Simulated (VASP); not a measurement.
System: EuCl2, 6 atoms in the cell.

```
Eu Cl
1.0
     4.92146    0.00000    0.00000
     0.00000    4.92146    0.00000
     0.00000    0.00000    6.96000
Eu Cl
2 4
Direct
  0.00000 0.00000 0.00000
  0.50000 0.50000 0.50000
  0.00000 0.50000 0.25000
  0.50000 0.00000 0.25000
  0.00000 0.50000 0.75000
  0.50000 0.00000 0.75000
```

Level of theory: r²SCAN, plane waves, standard recommended PAW potentials, 4f in the valence (VASP).

Cutoff 448 eV; orbitals from an earlier step on the same cell; potentials Eu Cl; PREC = Accurate; k-mesh 4×4×3 Γ-centred; Fermi–Dirac smearing of 0.05 eV; starting moments Eu1 7, Eu2 -7 μB; no spin–orbit coupling.

(1) How large is the gap on this mesh, is it direct, and where do the band edges lie (fractions of the reciprocal vectors of this cell)?

(2) List the levels near the gap for spin up at (0.000, 0.000, 0.000), (0.500, 0.250, 0.000), (0.500, 0.500, 0.000), (0.250, 0.250, 0.333), in eV from the top of the valence band (v1 is the highest filled band, c1 the lowest empty one).

(3) List the levels near the gap for spin down at (0.000, 0.000, 0.000), (0.500, 0.250, 0.000), (0.500, 0.500, 0.000), (0.250, 0.250, 0.333), in eV from the top of the valence band (v1 is the highest filled band, c1 the lowest empty one).

Results:

(1) 1.38 eV, indirect from (0.500, 0.500, 0.000) to (0.000, 0.000, 0.000); the smallest direct gap is 1.41 eV.

(2) 
```csv
k,v4,v3,v2,v1,c1,c2,c3
"(0.000, 0.000, 0.000)",-0.07,-0.07,-0.07,-0.04,1.38,1.69,2.03
"(0.500, 0.250, 0.000)",-0.11,-0.10,-0.10,-0.03,1.86,1.91,3.09
"(0.500, 0.500, 0.000)",-0.11,-0.11,-0.09,0.00,1.45,1.53,3.11
"(0.250, 0.250, 0.333)",-0.11,-0.11,-0.10,-0.05,2.09,2.28,2.58
```

(3) 
| k | v4 | v3 | v2 | v1 | c1 | c2 | c3 |
| --- | --- | --- | --- | --- | --- | --- | --- |
| (0.000, 0.000, 0.000) | -0.07 | -0.07 | -0.07 | -0.04 | 1.38 | 1.69 | 2.03 |
| (0.500, 0.250, 0.000) | -0.11 | -0.10 | -0.10 | -0.03 | 1.86 | 1.91 | 3.09 |
| (0.500, 0.500, 0.000) | -0.11 | -0.11 | -0.09 | 0.00 | 1.45 | 1.53 | 3.11 |
| (0.250, 0.250, 0.333) | -0.11 | -0.11 | -0.10 | -0.05 | 2.09 | 2.28 | 2.58 |

A gap read on the mesh is an upper bound of this method's gap, since the mesh can miss a band edge. The cell is a model and need not be the structure known for this compound. The k-mesh is modest, so these values aren't fully converged in k. Spin–orbit coupling is left out; with heavy elements it can shift the gap and split levels by tenths of an eV. With an open f shell the self-consistent state may not be the lowest one. Potentials made with PBE were used with another functional. Semilocal functionals give gaps that mostly lie well below measured ones.

Run time: the VASP run behind this (6 atoms in its input) took 6.7 min (wall time) on one MPI rank (processor not recorded). Launch command: `vasp_std`. The host was shared with other jobs, which can slow a run.
